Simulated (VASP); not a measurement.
Crystal: AlCl.

```
Al Cl
1.0
     0.00000    2.84863    2.84863
     2.84863    0.00000    2.84863
     2.84863    2.84863    0.00000
Al Cl
1 1
Cartesian
  2.8486 2.8486 2.8486
  0.0000 0.0000 0.0000
```

The cell was built by a generator and needn't be a form met in nature.

- Program: VASP 6.6.1
- Task: relaxation of cell and atoms
- Functional: PBE
- Dispersion: D4
- Potentials or basis: VASP PAW PBE potentials, release 64 (Al, Cl)
- Cutoff: 600 eV
- k mesh: 8 × 8 × 8
- Occupations: fermi-dirac, width 0.05 eV
- Spin: no spin polarisation

At the start: pressure 12.6 GPa; volume 23.12 Å³/atom.

Question: How do energy, volume and symmetry change on relaxing?

Answer: Over 15 steps the energy falls by 149.3 meV/atom and the volume is 27.81 Å³/atom (+20.3 %); space group Fm-3m (No. 225, to 0.05 Å).

The path:
```
step  energy change (eV)  largest force (eV/Å)  pressure (GPa)  volume (Å³)
   1              0.0000                0.0000           12.56        46.23
   2             -0.2604                0.0000           -2.20        59.45
   3             -0.2974                0.0000            0.94        55.24
   4             -0.2959                0.0000           -1.05        56.41
   5             -0.2985                0.0000           -0.21        55.78
   6             -0.2985                0.0000            0.16        55.58
   7             -0.2985                0.0000            0.16        55.59
   8             -0.2985                0.0000            0.14        55.60
   9             -0.2985                0.0000            0.14        55.60
  10             -0.2985                0.0000            0.14        55.60
  11             -0.2985                0.0000            0.14        55.60
  12             -0.2985                0.0000            0.14        55.60
  13             -0.2985                0.0000            0.13        55.60
  14             -0.2985                0.0000            0.12        55.60
  15             -0.2985                0.0000            0.10        55.61
```

Final structure:
```
Al Cl
1.0
     0.00000    3.02960    3.02960
     3.02960    0.00000    3.02960
     3.02960    3.02960    0.00000
Al Cl
1 1
Direct
  0.50000 0.50000 0.50000
  0.00000 0.00000 0.00000
```

Caveat: the volume moved by over 15 % at a fixed basis, so the end points are rough.

Time and hardware: the PBE+D4 cell relaxation behind this (2 atoms in its input) took 69 s of wall time on one MPI rank of Intel Xeon Platinum 8488C (Sapphire Rapids). The command was `mpirun -np 1 vasp_std > vasp.out`. The host was shared with other jobs, which can slow a run.
